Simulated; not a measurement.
Cd3SnS4 (I-42m)

Method: DFT PBE, scalar-relativistic, plane waves, PAW.

Cutoff 420 eV; k points 6×6×6 on the computed 8-atom cell (Γ-centred); Gaussian smearing, width 0.02 eV; no spin polarisation.

The structure is relaxed at this level of theory with its symmetry kept, and needn't be the ground state of this composition.

```cif
data_structure
_symmetry_space_group_name_H-M 'P 1'
_symmetry_Int_Tables_number 1
_cell_length_a 7.4244
_cell_length_b 7.4244
_cell_length_c 7.4244
_cell_angle_alpha 131.594
_cell_angle_beta 131.594
_cell_angle_gamma 70.870
_cell_volume 224.17
loop_
_atom_site_label
_atom_site_type_symbol
_atom_site_fract_x
_atom_site_fract_y
_atom_site_fract_z
_atom_site_occupancy
Cd1 Cd 0.25000 0.75000 0.50000 1
Cd2 Cd 0.50000 0.50000 0.00000 1
Cd3 Cd 0.75000 0.25000 0.50000 1
Sn1 Sn 0.00000 0.00000 0.00000 1
S1 S 0.13389 0.13389 0.53229 1
S2 S 0.60160 0.60160 0.46771 1
S3 S 0.39840 0.86611 0.00000 1
S4 S 0.86611 0.39840 0.00000 1
```

| Item | Value |
| --- | --- |
| Space group | I-42m (No. 121) |
| Volume per atom | 28.02 Å³ |
| Formation energy from the elements' standard states (uncorrected) | -0.520 eV/atom |
| Kohn–Sham band gap | 1.33 eV, indirect from N to Γ (the valley at (0.036, 0.036, -0.036) lies within 0.03 eV, so the order isn't resolved) |
| Orbital (Löwdin) character of the top 1 eV of the valence band | S 3p 70 %, Sn 5s 21 % |
| Orbital (Löwdin) character of the lowest 1 eV of the conduction band | Sn 5p 39 %, Cd 5s 22 %, S 3p 18 %, S 3s 8 %, unprojected 13 % |
| Electron masses at the edge by direction of the standard setting (m_e; one valley, along these axes only; no spin-orbit coupling) | x: 0.78; y: 0.78; z: over 30 |
| Hole masses at the edge by direction of the standard setting (m_e; one valley, along these axes only; no spin-orbit coupling) | x: 0.71; y: 0.66; z: 6.8 |
| Bulk modulus | 48 GPa |
| Its pressure derivative | 4.5 |
| Bader charge by site (e) | Cd (2 in the cell) 0.85, Cd (1 in the cell) 0.84, Sn (1 in the cell) 1.02, S (4 in the cell) -0.89 |

The cell was found from a structure generator's guess, not taken from experiment. Kohn–Sham gaps at this level usually fall short of measured ones. Löwdin shares on free-atom orbitals overweight diffuse shells in the empty bands.

Wall times with 8 atoms in the input, where recorded: PBE cell relaxation (2 runs), 66 s to 4.5 min each; PBE single point, 8.9 min. They ran on one thread of Intel Xeon at 2.5 GHz (Skylake/Cascade Lake). Launch command: `dft run input.yaml --threads 1 --pin off --max-ram 2560MiB --backend cpu --events-out ev --progress --plain --runs-dir out`. This isn't a like-for-like benchmark. The hosts were shared, so the times are rough. The program was a development build.
